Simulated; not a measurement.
# What a trial cell of SiP₂ relaxes into

All numbers below come from DFT PBE, scalar-relativistic, plane waves, PAW. Cutoff 420 eV, Γ-centred k mesh, Gaussian smearing, no spin polarisation in the final step.

This is the end of a relaxation of cell and atoms.

```xyz
6
Lattice="0.0000 3.5942 3.5942 3.5942 0.0000 3.5942 3.5942 3.5942 0.0000" Properties=species:S:1:pos:R:3 pbc="T T T"
Si    3.5942    3.5942    3.5942
Si    5.3913    5.3913    5.3913
P     0.8986    0.8986    0.8986
P     0.8986    2.6957    2.6957
P     2.6957    2.6957    0.8986
P     2.6957    0.8986    2.6957
```

Energies over the elements count from the elements' standard structures at the same level, with no empirical corrections.

(1) What space group does it have?

(2) How far does it lie from the elements in energy?

(3) Is it a metal?

Answers

(1) Fd-3m (No. 227). Conventional cell: a = 7.188 Å. Si is coordinated by 12 P at 2.98 Å and 4 Si at 3.11 Å; P has 6 P at 2.54 Å and 6 Si at 2.98 Å.

(2) 0.79 eV/atom.

(3) Yes, bands cross the Fermi level on the 10×10×10 mesh.

The final run used a 10×10×10 mesh on its 6-atom cell and 0.10 eV smearing. The k mesh leaves about 4 meV/atom of noise in metals. The cell came from a trial start, so SiP₂ may not exist in this structure.

Cost: 2 runs of about 0.61 core-minutes in all, on Intel Xeon Platinum 8259CL (Skylake/Cascade Lake) (shared hosts).